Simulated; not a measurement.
An input:

```yaml
crystal:
  lattice:
    - [-1.5969614455, 1.5969614455, 1.5969614455]
    - [1.5969614455, -1.5969614455, 1.5969614455]
    - [1.5969614455, 1.5969614455, -1.5969614455]
  atoms:
    - { symbol: W, position: [0.0, 0.0, 0.0] }
hamiltonian:
  xc: revpbe
  pseudopotentials:
    kind: paw
    paw:
      W: "pseudopotentials/W.paw"
basis:
  ecutwfc: 420
  fft_grid_basis: typed
kpoints:
  mp_grid: { grid: [23, 23, 23], shift: [0, 0, 0] }
magnetization:
  spin_polarized: false
scf:
  occupations: { method: fermi_dirac, width: 0.1 }
```

Output

```
Engine: dft, x86_64-unknown-linux-gnu
Pseudopotentials: kind: paw
Pseudopotential: W, paw, valence charge 14, recommended cutoff 420 eV (normal) 
Functional definition: revPBE
  parameter kappa = 1.245
  parameter beta = 0.06672455060314922
  exchange = pbe_x(kappa = kappa, mu = beta*pi^2/3)
  correlation = pbe_c(beta = beta)
Crystal: 1 atoms, lattice volume = 16.291 Å³
Basis set: ecut = 420 eV, 321 PW (Γ)
Bands: 11, of which v1, the nominal top of the filled ones, is band 7 counted from 1 (6 counted from 0)
Symmetry: 48 space group operations
Space group: Im-3m (ITA 229), of the structure as read, at distance tolerance 2.5e-5 Å
k-points: 364 of 12167
Non-local potential: W, projectors of the file, l = 0: 3, l = 1: 2, l = 2: 2, l = 3: 1
PAW form: soft (Blöchl's): semilocal exchange-correlation on the pseudo side does not see the compensation charge
PAW frozen core: W, regenerated for the run's functional, and the local potential with it (the file was generated under x = pbe(κ = 0.804, μ = 0.2195149727645171), c = pbe(β = 0.06672455060314922))
PAW one-centre angular grid: W, 590 points (default); XC on 64 Gauss nodes
Initial density: superposition of atomic densities (neutral atoms: chi_scale 0, normalization atom), corrected by the library's trained network
Initial wavefunctions: pseudopotential atomic-orbital guess
Functional: x = revpbe(κ = 1.245, μ = 0.2195149727645171), c = pbe(β = 0.06672455060314922)
SCF iter   1: F=—  HF=-10393.894836 eV  |F-HF|=—  |Δ(HF+E_count)|=         —  Δρ=1.94e-3  dr2=2.13e-4  ethr=1.77e-3  ⟨swp⟩=5.0  Hψ=21027  notcnv=0
SCF iter   2: F=—  HF=-10393.894632 eV  |F-HF|=—  |Δ(HF+E_count)|=   2.04e-4  Δρ=9.67e-4  dr2=4.69e-5  ethr=1.52e-6  ⟨swp⟩=2.7  Hψ=9168  notcnv=0
SCF iter   3: F=—  HF=-10393.894656 eV  |F-HF|=—  |Δ(HF+E_count)|=   2.34e-5  Δρ=1.18e-4  dr2=1.57e-6  ethr=3.35e-7  ⟨swp⟩=2.0  Hψ=5895  notcnv=0
SCF iter   4: F=—  HF=-10393.894656 eV  |F-HF|=—  |Δ(HF+E_count)|=   1.48e-7  Δρ=8.68e-5  dr2=9.27e-7  ethr=1.12e-8  ⟨swp⟩=2.0  Hψ=6590  notcnv=0
SCF iter   5: F=—  HF=-10393.894655 eV  |F-HF|=—  |Δ(HF+E_count)|=   3.55e-7  Δρ=3.46e-5  dr2=1.47e-7  ethr=6.62e-9  ⟨swp⟩=2.3  Hψ=6054  notcnv=0
SCF iter   6: F=-10393.894655 eV  HF=-10393.894655 eV  |F-HF|=4.79e-9  |Δ(HF+E_count)|=   6.45e-8  Δρ=6.99e-6  dr2=6.00e-9  ethr=7.14e-10  ⟨swp⟩=2.0  Hψ=8019  notcnv=0
SCF 1 converged in 6 iterations: F = -10393.894655 eV  dr2 = 6.00e-9
SCF converged after 6 iterations
Free energy (F): -10393.894655 eV
Harris-Foulkes:  -10393.894655 eV  (|F-HF|=4.79e-9)
Internal energy: -10393.880501 eV  (E = F + TS)
E sigma→0 (E₀):  -10393.887578 eV
Entropy (-TS):   -0.014154 eV (-14.154 meV/atom)
Fermi energy:    21.983115 eV
--- Per-component energies (eV) ---
  E_band       = -90.039140
  E_kinetic    = 449.085220
  E_local      = -616.949555  (includes V_loc(G=0)·N_el)
  E_nonlocal   = -0.359798
  E_hartree    = 220.383619
  E_xc         = -266.914009
  E_vxc        = -238.346845  (∫ρ·V_xc dr)
  E_paw        = -8571.197380  (= ΣΔE_a)
  E_vpaw       = -124.233152  (= ΣTr[D̂ρ^β])
  E_aug_tail   = -0.000068  (compensation charges beyond the density's cutoff)
  E_ewald      = -1607.916027
  E_core_change = -0.012503  (= ΣΔE_core)
  E_smearing   = -0.014154  (= −TS)
  E_closure    = 0.000000  (closes the sum)
  Σ components = -10393.894655   (vs F -10393.894655, Δ=0.00e0)
```

Run time: the run behind this needed 4.1 s of wall time on one thread (processor not recorded). The program was a development build.
